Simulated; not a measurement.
Computed with DFT PBE, scalar-relativistic, plane waves, PAW. All cells share a 420 eV cutoff and Γ-centred k meshes spaced at most about 0.3 Å⁻¹ (about 0.25 or finer for metals, 2π included). No spin polarisation.

Each guess is relaxed in cell and atoms at zero pressure, on a coarse mesh first where it starts far from rest and then on a converged one. The steps can't lower the symmetry of the start, but it can rise. Energies are static (0 K, no zero-point motion).

Two unrelaxed guesses for CdHg₂O₃:

A.

```xyz
6
Lattice="3.6747 0.0000 0.0000 -1.8373 3.1824 0.0000 0.0000 0.0000 9.0011" Properties=species:S:1:pos:R:3 pbc="T T T"
Cd    0.0000    0.0000    4.5005
Hg    1.8374    1.0608    7.5009
Hg    0.0000    2.1216    1.5002
O     0.0000    2.1216    6.0008
O     1.8374    1.0608    3.0003
O     0.0000    0.0000    0.0000
```

B.

```xyz
6
Lattice="3.2154 -1.8564 0.0000 3.2154 1.8564 0.0000 0.0000 0.0000 8.8171" Properties=species:S:1:pos:R:3 pbc="T T T"
Cd    3.2154   -0.9851    0.0000
Hg    2.4608    1.4208    5.8781
Hg    0.7546   -0.4356    2.9390
O     1.4306    0.8260    1.4695
O     1.7848   -1.0304    7.3476
O     3.2154    0.2045    4.4086
```

**Question.** Do they relax into the same structure? If not, which is lower?

**Answer.** No. B ends lower, by 133 meV/atom. A: P-3m1 at 17.5 Å³/atom → P-3m1 at 14.5 Å³/atom; B: C2 at 17.5 Å³/atom → C2 at 16.9 Å³/atom. Counting O atoms around Cd and Hg (those within 1.25 times the shortest such distance or 1.15 times the sum of covalent radii; the shortest distance is added where it is long for a bond), the end of A has Cd 6, Hg 6 from 2.5 Å and the end of B has Cd 6, Hg 2. End of A. Conventional cell: a = 3.440 Å, c = 8.465 Å. Cd has 6 O at 2.38 Å; Hg has 6 O at 2.45–2.47 Å; O on a site of symmetry 3m is surrounded by 3 Cd at 2.38 Å and 3 Hg at 2.47 Å; 1 more site not described. End of B. Conventional cell: a = 6.176 Å, b = 3.587 Å, c = 9.336 Å, β = 102.0°. Around Cd lie 6 O at 2.32–2.45 Å; Hg has 2 O at 2.02–2.03 Å; O on a site of symmetry 1 has 1 Hg at 2.02 Å and 3 Cd at 2.32–2.45 Å; 1 more site not described.

Ends held by symmetry can be saddle points. Spin–orbit coupling, which can matter for Hg, is left out.
